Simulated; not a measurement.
Calculated with an electronic-structure code: Sr2CoMoO6, settings compared

The command:

```bash
dft run input.yaml --threads 1 --pin off --max-ram 2560MiB --backend cpu --events-out ev --progress --plain --runs-dir out
```

Input:

```yaml
crystal:
  lattice:
    - [0.0, 3.926732, 3.926732]
    - [3.926732, 0.0, 3.926732]
    - [3.926732, 3.926732, 0.0]
  atoms:
    - { symbol: O, position: [0.7386, 0.2614, 0.2614] }
    - { symbol: O, position: [0.2614, 0.7386, 0.2614] }
    - { symbol: O, position: [0.2614, 0.7386, 0.7386] }
    - { symbol: O, position: [0.7386, 0.2614, 0.7386] }
    - { symbol: O, position: [0.2614, 0.2614, 0.7386] }
    - { symbol: O, position: [0.7386, 0.7386, 0.2614] }
    - { symbol: Sr, position: [0.25, 0.25, 0.25] }
    - { symbol: Sr, position: [0.75, 0.75, 0.75] }
    - { symbol: Mo, position: [0.5, 0.5, 0.5] }
    - { symbol: Co, position: [0.0, 0.0, 0.0] }
  symmetry: { tolerance: 0.0003 }
kpoints:
  mp_grid: { grid: [4, 4, 4], shift: [0, 0, 0] }
magnetization:
  spin_polarized: false
scf:
  occupations: { method: fermi_dirac }
hamiltonian:
  pseudopotentials: { kind: paw }
  xc: pbesol
basis:
  ecutwfc: 420
output:
  forces: true
  stress: true
  eigenvalues: true
  write_density: true
  write_potential: true
  elf: true
  volumetric_format: npy
```

Origin of the cell: a known structure type with other elements, at an estimated volume, so it need not be a known compound.

The smearing width isn't typed, so it takes its default of 0.1 eV.

Output of this run (shortened):

```
Pseudopotentials: kind: paw
Pseudopotential: O, paw, valence charge 6, recommended cutoff 420 eV (normal), O.paw
Pseudopotential: Sr, paw, valence charge 10, recommended cutoff 420 eV (normal), Sr.paw
Pseudopotential: Mo, paw, valence charge 14, recommended cutoff 420 eV (normal), Mo.paw
Pseudopotential: Co, paw, valence charge 17, recommended cutoff 420 eV (normal), Co.paw
Functional definition: PBEsol
  exchange = pbesol_x
  correlation = pbesol_c
Crystal: 10 atoms, lattice volume = 121.094 Å³
Basis set: ecut = 420 eV, 2421 PW (Γ), exchange–correlation on 80×80×80 points (8 copies of the dense FFT grid, shifted against one another)
Bands: 54, of which v1, the nominal top of the filled ones, is band 44 counted from 1 (43 counted from 0)
Symmetry: 48 space group operations
Space group: Fm-3m (ITA 225), of the structure as read, at distance tolerance 1.5e-3 Å
k-points: 8 of 64
[… 12 lines left out …]
Initial density: superposition of atomic densities (neutral atoms: chi_scale 0, normalization atom), corrected by the library's trained network
Functional: x = pbesol(κ = 0.804, μ = 0.123457), c = pbesol(β = 0.046)
SCF iter   1: F=—  HF=-20347.003510 eV  Δρ=1.67e-2  dr2=2.59e-1  defer=9
SCF iter   2: F=—  HF=-20346.945139 eV  Δρ=5.01e-3  dr2=3.09e-2  defer=9
SCF iter   3: F=—  HF=-20346.938203 eV  Δρ=1.31e-3  dr2=2.09e-3  defer=9
SCF iter   4: F=—  HF=-20346.937986 eV  Δρ=3.78e-4  dr2=2.58e-4  defer=9
SCF iter   5: F=—  HF=-20346.937955 eV  Δρ=1.30e-4  dr2=4.61e-5  defer=9
SCF iter   6: F=—  HF=-20346.937924 eV  Δρ=4.64e-5  dr2=4.42e-6  defer=9
SCF iter   7: F=—  HF=-20346.937923 eV  Δρ=1.13e-5  dr2=2.46e-7  defer=9
SCF iter   8: F=-20346.937923 eV  HF=-20346.937923 eV  Δρ=4.69e-6  dr2=2.88e-8
SCF 1 converged in 8 iterations: F = -20346.937923 eV  dr2 = 2.88e-8
SCF converged after 8 iterations
Free energy (F): -20346.937923 eV
Harris-Foulkes:  -20346.937923 eV  (|F-HF|=2.77e-9)
Internal energy: -20346.804953 eV  (E = F + TS)
E sigma→0 (E₀):  -20346.871438 eV
Entropy (-TS):   -0.132970 eV (-13.297 meV/atom)
Fermi energy:    12.221203 eV
--- Per-component energies (eV) ---
  E_band       = -580.831325
  E_kinetic    = 2428.751597
  E_local      = -8153.944507  (includes V_loc(G=0)·N_el)
  E_nonlocal   = 1298.727139
  E_hartree    = 3044.195170
  E_xc         = -1120.460394
  E_vxc        = -1316.912017  (∫ρ·V_xc dr)
  E_paw        = -10827.337201  (= ΣΔE_a)
  E_vpaw       = -925.844973  (= ΣTr[D̂ρ^β])
  E_aug_tail   = 0.014905  (compensation charges beyond the density's cutoff)
  E_ewald      = -7017.629801
  E_core_change = 0.878141  (= ΣΔE_core)
  E_smearing   = -0.132970  (= −TS)
  Σ components = -20346.937923   (vs F -20346.937923, Δ=0.00e0)
--- Forces (eV/Å), atoms counted from 1 ---
  atom   1  O     -2.254090    -0.000000    -0.000000
  atom   2  O     -0.000000    -2.254090    -0.000000
[… 3 lines left out …]
  atom   6  O      0.000000     0.000000     2.254090
  atom   7  Sr    -0.000000    -0.000000     0.000000
  atom   8  Sr     0.000000    -0.000000     0.000000
  atom   9  Mo     0.000000    -0.000000     0.000000
  atom  10  Co    -0.000000     0.000000    -0.000000
  max |Σ_I F_I| component: 4.41e-16 eV/Å
--- Stress (GPa, compression-positive) ---
       -1.344602      -0.000000       0.000000
        0.000000      -1.344602      -0.000000
       -0.000000      -0.000000      -1.344602
  P = ⅓ Tr σ = -1.3446 GPa (-13.446 kbar)
```

The same input was run again with these changes:

1. `scf.occupations.method` fermi_dirac → cold; `scf.occupations.width` default → 0.15
2. `kpoints.mp_grid.shift` [0, 0, 0] → [0.5, 0.5, 0.5]; `magnetization` { spin_polarized: false } → { spin_polarized: true } (starts: flip); typed moments: none
3. `hamiltonian.hubbard` default → { sites: [{ species: Mo, l: d, u_eff: 5.0 }], double_counting: fll }
4. `magnetization.spin_polarized` misspelt as Spin_polarized; `scf.max_iter` default → 60; typed moments: none

| run | end | SCF iterations | P (GPa) | max force component (eV/Å) | moment (μB) | ΔE(σ→0) (meV/atom) |
| --- | --- | --- | --- | --- | --- | --- |
| base | converged | 8 | -1.34 | 2.254 | – | 0 |
| 1 | converged | 8 | -1.36 | 2.260 | – | 1.52 |
| 2 | converged | 19 | 2.64 | 1.743 | 2.99 | -47.76 |
| 3 | converged | 15 | -1.21 | 2.217 | – | – |
| 4 | input refused | 0 | – | – | – | – |

Energies are compared only where functional, datasets, charge and starting cell are the same.

Caveats of the base run: no spin polarisation, so a magnetic state may lie lower; the k mesh is coarse if the cell is a metal.

Run 2: one start, so the magnetic state may not be the lowest; spin is on but no moment was typed; the k mesh keeps only part of the crystal's symmetry.

Time of the base run: 8.5 s of wall time on 1 CPU thread(s) of a shared host, from the program's own first density.
